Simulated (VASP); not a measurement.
# ZnS (P6_3mc) in VASP: notebook

The runs below take ZnS through single point, with PBE, revPBE.

All numbers are computed with VASP 6.6.1; they aren't measurements. Logs are shortened: lines on timing, memory, paths and dates and some standing lists are left out, and cuts for length are marked.

**Experimental background.**

From a printed reference work, monograph, for a bulk crystal of ZnS at 4 K: band gap 3.911 eV (direct).

The runs below are set against these values where they give the same quantity.

**1. The cell of the first run**

It takes space group P6_3mc (No. 186, hexagonal). Conventional cell: a = 3.862 Å, b = 3.862 Å, c = 18.936 Å, α = 90.00°, β = 90.00°, γ = 120.00°. Within 3.1 Å of Zn (site symmetry 3m) lie 4 S at 2.37 Å. Zn (site symmetry 3m) has 4 S at 2.37 Å within 3.1 Å. Zn (site symmetry 3m) has 4 S at 2.37 Å within 3.1 Å. S (site symmetry 3m) has 4 Zn at 2.37 Å within 3.1 Å. S (site symmetry 3m) has 4 Zn at 2.37 Å within 3.1 Å. S (site symmetry 3m) has 4 Zn at 2.37 Å within 3.1 Å.

**2. Single point, PBE**

INCAR

```
SYSTEM = ZnS
  PREC = Accurate
  ENCUT = 520
  EDIFF = 1E-7
  ISMEAR = -1
  SIGMA = 0.05
  LREAL = .FALSE.
  LASPH = .TRUE.
  NELM = 100
  ALGO = Normal
  ISIF = 2
  LWAVE = .FALSE.
  LCHARG = .FALSE.
  GGA = PE
  NBANDS = 66
```

KPOINTS

```
Automatic mesh
0
G
  8 8 2
  0 0 0
```

POSCAR

```
ZnS
1.0
    3.8621636474      0.0000000000      0.0000000000
   -1.9310818237      3.3447318322      0.0000000000
    0.0000000000      0.0000000000     18.9359391258
Zn S
6 6
Direct
    0.3333333333      0.6666666667      0.8333300000
    0.6666666667      0.3333333333      0.3333300000
    0.6666666667      0.3333333333      0.6666700000
    0.3333333333      0.6666666667      0.1666700000
    0.0000000000      0.0000000000      0.5000000000
    0.0000000000      0.0000000000      0.0000000000
    0.3333333333      0.6666666667      0.9583300000
    0.6666666667      0.3333333333      0.4583300000
    0.6666666667      0.3333333333      0.7916700000
    0.3333333333      0.6666666667      0.2916700000
    0.0000000000      0.0000000000      0.6250000000
    0.0000000000      0.0000000000      0.1250000000
```

Potentials or basis: VASP PAW PBE potentials, release 64 (Zn, S).

Run with:

```
> cat potpaw_PBE.64/Zn/POTCAR potpaw_PBE.64/S/POTCAR > POTCAR
> mpirun -np 1 vasp_std > vasp.out
```

OUTCAR:

```text
SYSTEM = ZnS
   PREC = Accurate
   ENCUT = 520
   EDIFF = 1E-7
   ISMEAR = -1
   LREAL = .FALSE.
   LASPH = .TRUE.
   NELM = 100
   ISIF = 2
   GGA = PE

 ion  position               nearest neighbor table
   1  0.333  0.667  0.833-   9 2.37   9 2.37   9 2.37   7 2.37
   2  0.667  0.333  0.333-  10 2.37  10 2.37  10 2.37   8 2.37
   3  0.667  0.333  0.667-  11 2.37  11 2.37  11 2.37   9 2.37
   4  0.333  0.667  0.167-  12 2.37  12 2.37  12 2.37  10 2.37
   5  0.000  0.000  0.500-   8 2.37   8 2.37   8 2.37  11 2.37
   6  0.000  0.000  0.000-   7 2.37   7 2.37   7 2.37  12 2.37
   7  0.333  0.667  0.958-   6 2.37   6 2.37   6 2.37   1 2.37
   8  0.667  0.333  0.458-   5 2.37   5 2.37   5 2.37   2 2.37
   9  0.667  0.333  0.792-   1 2.37   1 2.37   1 2.37   3 2.37
  10  0.333  0.667  0.292-   2 2.37   2 2.37   2 2.37   4 2.37
  11  0.000  0.000  0.625-   3 2.37   3 2.37   3 2.37   5 2.37
  12  0.000  0.000  0.125-   4 2.37   4 2.37   4 2.37   6 2.37

  LATTYP: Found a hexagonal cell.
 ALAT       =     3.8621636474
 C/A-ratio  =     4.9029354669

  Lattice vectors:

 A1 = (   3.8621636474,   0.0000000000,   0.0000000000)
 A2 = (  -1.9310818237,   3.3447318322,   0.0000000000)
 A3 = (   0.0000000000,   0.0000000000,  18.9359391258)

Analysis of symmetry for initial positions (statically):
=====================================================================
 Subroutine PRICEL returns:
 Original cell was already a primitive cell.

 Routine SETGRP: Setting up the symmetry group for a
 hexagonal supercell.

 Subroutine GETGRP returns: Found 12 space group operations
 (whereof  6 operations were pure point group operations)
 out of a pool of 24 trial point group operations.

The static configuration has the point symmetry C_3v.
 The point group associated with its full space group is C_6v.

Analysis of symmetry for dynamics (positions and initial velocities):
=====================================================================
 Subroutine PRICEL returns:
 Original cell was already a primitive cell.

 Routine SETGRP: Setting up the symmetry group for a
 hexagonal supercell.

 Subroutine GETGRP returns: Found 12 space group operations
 (whereof  6 operations were pure point group operations)
 out of a pool of 24 trial point group operations.

The dynamic configuration has the point symmetry C_3v.
 The point group associated with its full space group is C_6v.

 Subroutine INISYM returns: Found 12 space group operations
 (whereof  6 operations are pure point group operations),
 and found     1 'primitive' translations

----------------------------------------------------------------------------------------

                                     Primitive cell

  volume of cell :     244.6126

  direct lattice vectors                    reciprocal lattice vectors
     3.862163647  0.000000000  0.000000000     0.258922224  0.149488816  0.000000000
    -1.931081824  3.344731832  0.000000000     0.000000000  0.298977631  0.000000000
     0.000000000  0.000000000 18.935939126     0.000000000  0.000000000  0.052809633

  length of vectors
     3.862163647  3.862163647 18.935939126     0.298977631  0.298977631  0.052809633

  position of ions in fractional coordinates (direct lattice)
     0.333333333  0.666666667  0.833330000
     0.666666667  0.333333333  0.333330000
     0.666666667  0.333333333  0.666670000
     0.333333333  0.666666667  0.166670000
     0.000000000  0.000000000  0.500000000
     0.000000000  0.000000000  0.000000000
     0.333333333  0.666666667  0.958330000
     0.666666667  0.333333333  0.458330000
     0.666666667  0.333333333  0.791670000
     0.333333333  0.666666667  0.291670000
     0.000000000  0.000000000  0.625000000
     0.000000000  0.000000000  0.125000000

  ion indices of the primitive-cell ions
   primitive index   ion index
                 1           1
                 2           2
                 3           3
                 4           4
                 5           5
                 6           6
                 7           7
                 8           8
                 9           9
                10          10
                11          11
                12          12

----------------------------------------------------------------------------------------

 KPOINTS: Automatic mesh

Automatic generation of k-mesh.
 Grid dimensions read from file:
 generate k-points for:    8    8    2

 Generating k-lattice:

  Cartesian coordinates                     Fractional coordinates (reciprocal lattice)
     0.032365278  0.018686102  0.000000000     0.125000000  0.000000000  0.000000000
     0.000000000  0.037372204  0.000000000     0.000000000  0.125000000  0.000000000
     0.000000000  0.000000000  0.026404817     0.000000000  0.000000000  0.500000000

  Length of vectors
     0.037372204  0.037372204  0.026404817

  Shift w.r.t. Gamma in fractional coordinates (k-lattice)
     0.000000000  0.000000000  0.000000000

 Subroutine IBZKPT returns following result:
 ===========================================

 Found     20 irreducible k-points:

 Following reciprocal coordinates:
            Coordinates               Weight
  0.000000  0.000000  0.000000      1.000000
  0.125000  0.000000  0.000000      6.000000
  0.250000  0.000000  0.000000      6.000000
  0.375000 -0.000000  0.000000      6.000000
  0.500000  0.000000  0.000000      3.000000
  0.125000  0.125000  0.000000      6.000000
[... 12 lines left out ...]
  0.250000  0.250000  0.500000      6.000000
  0.375000  0.250000  0.500000      6.000000
   k-points           NKPTS =     20   k-points in BZ     NKDIM =     20   number of bands    NBANDS=     66
   number of dos      NEDOS =    301   number of ions     NIONS =     12
   total plane-waves  NPLWV = 129600
   dimension x,y,z NGX =    30 NGY =   30 NGZ =  144
   dimension x,y,z NGXF=    60 NGYF=   60 NGZF=  288
   ions per type =               6   6
   NGX,Y,Z   is equivalent  to a cutoff of  12.91, 12.91, 12.64 a.u.
   NGXF,Y,Z  is equivalent  to a cutoff of  25.83, 25.83, 25.28 a.u.
 SYSTEM =  ZnS
   PREC   = accura    normal or accurate (medium, high low for compatibility)
   ISTART =      0    job   : 0-new  1-cont  2-samecut
   ICHARG =      2    charge: 1-file 2-atom 10-const
   ISPIN  =      1    spin polarized calculation?
   LNONCOLLINEAR =      F non collinear calculations
   LSORBIT =      F    spin-orbit coupling
   LASPH  =      T    aspherical Exc in radial PAW
   ENCUT  =  520.0 eV  38.22 Ry    6.18 a.u.   7.18  7.18 35.21*2*pi/ulx,y,z
   NELM   =    100;   NELMIN=  2; NELMDL= -5     # of ELM steps
   EDIFF  = 0.1E-06   stopping-criterion for ELM
   LREAL  =      F    real-space projection
   EDIFFG = 0.1E-05   stopping-criterion for IOM
   NSW    =      0    number of steps for IOM
   IBRION =     -1    ionic relax: 0-MD 1-quasi-New 2-CG
   NFREE  =      0    steps in history (QN), initial steepest desc. (CG)
   ISIF   =      2    stress and relaxation
   ISYM   =      2    0-nonsym 1-usesym 2-fastsym
   POTIM  = 0.5000    time-step for ionic-motion
   TEBEG  =    0.0;   TEEND  =   0.0 temperature during run
   PSTRESS=    0.0 pullay stress
   NELECT =     108.0000    total number of electrons
   NUPDOWN=      -1.0000    fix difference up-down
   EMIN   =  10.00;   EMAX   =-10.00  energy-range for DOS
   EFERMI =   0.00;   METHOD = LEGACY
   ISMEAR =    -1;   SIGMA  =   0.05  broadening in eV -4-tet -1-fermi 0-gaus
   EFERMI_NEDOS =   21; number of points for ismear=-14 and -15
   IALGO  =     38    algorithm
   IMIX   =      4    mixing-type and parameters
     AMIX     =   0.40;   BMIX     =  1.00
     AMIX_MAG =   1.60;   BMIX_MAG =  1.00
  volume/ion in A,a.u.               =      20.38       137.56
  Fermi-wavevector in a.u.,A,eV,Ry     =   1.246589  2.355711 21.143223  1.553983
  Thomas-Fermi vector in A             =   2.380759
   LORBIT       =      0    0 simple, 1 ext, 2 COOP (PROOUT), +10 PAW based schemes
   GGA     = PE    functional components
   LHFCALC =     F    Hartree Fock is set to
   AEXX    =    0.0000 exact exchange contribution
   IVDW    =     0    specifies the selected vdW correction
   LEPSILON=     F    determine dielectric tensor
   LRPA    =     F    only Hartree local field effects (RPA)
 non-spin polarized calculation
  energy-cutoff  :      520.00
  volume of cell :      244.61
 maximum number of plane-waves:      6641
 NGX is ok and might be reduce to    30

 number of electron     108.0000074 magnetization

 Free energy of the ion-electron system (eV)
  ---------------------------------------------------
  ext. energy  EPLUGINS =         0.00000000
  ---------------------------------------------------
  free energy    TOTEN  =       -41.10129572 eV

  energy without entropy =      -41.10129572  energy(sigma->0) =      -41.10129572

 E-fermi :   2.8302     XC(G=0):  -9.4744

 val. band max:        1.8118416660   @ k =   0.0000   0.0000   0.0000
 cond. band min:       3.8064479013   @ k =   0.0000   0.0000   0.0000
 fundamental gap:      1.9946062353
 Fermi energy:         2.8302078106

 k-point     1 :       0.0000    0.0000    0.0000
  band No.  band energies     occupation
      1     -11.1128      2.00000
      2     -10.9251      2.00000
      3     -10.9170      2.00000
      4     -10.4939      2.00000
      5     -10.4854      2.00000
      6     -10.2426      2.00000
[... 58 lines left out ...]
     65       8.2890      0.00000
     66       8.4073      0.00000

 k-point     2 :       0.1250    0.0000    0.0000
  band No.  band energies     occupation
      1     -11.0144      2.00000
      2     -10.8348      2.00000
      3     -10.8267      2.00000
      4     -10.4251      2.00000
      5     -10.4167      2.00000
      6     -10.1889      2.00000
[... 1300 lines left out ...]
     65       8.4051      0.00000
     66       8.4051      0.00000

------------------------ aborting loop because EDIFF is reached ----------------------------------------

  FORCE on cell =-STRESS in cart. coord.  units (eV):
  Direction    XX          YY          ZZ          XY          YZ          ZX
  --------------------------------------------------------------------------------------
  -------------------------------------------------------------------------------------
  Total       -0.9052112     -0.9052112     -0.8298559      0.0000000      0.0000000      0.0000000
  in kB       -5.9290032     -5.9290032     -5.4354367      0.0000000      0.0000000      0.0000000
  external PRESSURE =      -5.7644811 kB  Pullay stress =       0.0000000 kB

 VOLUME and BASIS-vectors are now :
 -----------------------------------------------------------------------------
  energy-cutoff  :      520.00
  volume of cell :      244.61
      direct lattice vectors                 reciprocal lattice vectors
     3.862163647  0.000000000  0.000000000     0.258922224  0.149488816  0.000000000
    -1.931081824  3.344731832  0.000000000     0.000000000  0.298977631  0.000000000
     0.000000000  0.000000000 18.935939126     0.000000000  0.000000000  0.052809633

 POSITION                                       TOTAL-FORCE (eV/Angst)
 -----------------------------------------------------------------------------------
     -0.00000      2.22982     15.77989        -0.000000     -0.000000      0.000893
      1.93108      1.11491      6.31192        -0.000000      0.000000      0.000893
      1.93108      1.11491     12.62402        -0.000000      0.000000      0.007348
     -0.00000      2.22982      3.15605         0.000000     -0.000000      0.007348
      0.00000      0.00000      9.46797        -0.000000      0.000000     -0.003426
      0.00000      0.00000      0.00000         0.000000      0.000000     -0.003426
     -0.00000      2.22982     18.14688        -0.000000     -0.000000     -0.024890
      1.93108      1.11491      8.67891         0.000000      0.000000     -0.024890
      1.93108      1.11491     14.99101         0.000000      0.000000     -0.004389
     -0.00000      2.22982      5.52305        -0.000000     -0.000000     -0.004389
      0.00000      0.00000     11.83496         0.000000      0.000000      0.024464
      0.00000      0.00000      2.36699        -0.000000      0.000000      0.024464
 -----------------------------------------------------------------------------------
    total drift:                               -0.000001     -0.000001     -0.000429

  FREE ENERGIE OF THE ION-ELECTRON SYSTEM (eV)
  ---------------------------------------------------
  free  energy   TOTEN  =       -41.1012957204 eV

  energy  without entropy=      -41.1012957202  energy(sigma->0) =      -41.10129572
```

It took 8.8 min on 1 thread of Intel Xeon Platinum 8259CL at 2.50GHz (Skylake/Cascade Lake), shared host; peak memory 0.48 GiB.

Results:

* Free energy: -41.1013 eV
* Pressure: -0.6 GPa
* Largest force: 0.025 eV/Å
* Band gap on the k mesh: 1.99 eV

Forces on the atoms (eV/Å):
```
Zn   0.000  0.000  0.001
Zn   0.000  0.000  0.001
Zn   0.000  0.000  0.007
Zn   0.000  0.000  0.007
Zn   0.000  0.000 -0.003
Zn   0.000  0.000 -0.003
S    0.000  0.000 -0.025
S    0.000  0.000 -0.025
S    0.000  0.000 -0.004
S    0.000  0.000 -0.004
S    0.000  0.000  0.024
S    0.000  0.000  0.024
```

Levels at points of the mesh, in eV from the valence-band top:
```
           k point  band 51  band 52  band 53  band 54  band 55  band 56  band 57  band 58
(0.00, 0.00, 0.00)    -0.22    -0.02     0.00     0.00     1.99     3.08     3.17     3.21
(0.50, 0.00, 0.00)    -1.19    -1.18    -1.02    -0.82     3.39     3.58     3.64     3.86
(0.00, 0.00, 0.50)    -0.06    -0.06    -0.06    -0.06     2.48     2.48     3.20     3.20
(0.50, 0.00, 0.50)    -1.14    -1.14    -0.93    -0.93     3.36     3.36     3.85     3.85
```

(Part 1 of 2 ends here.)
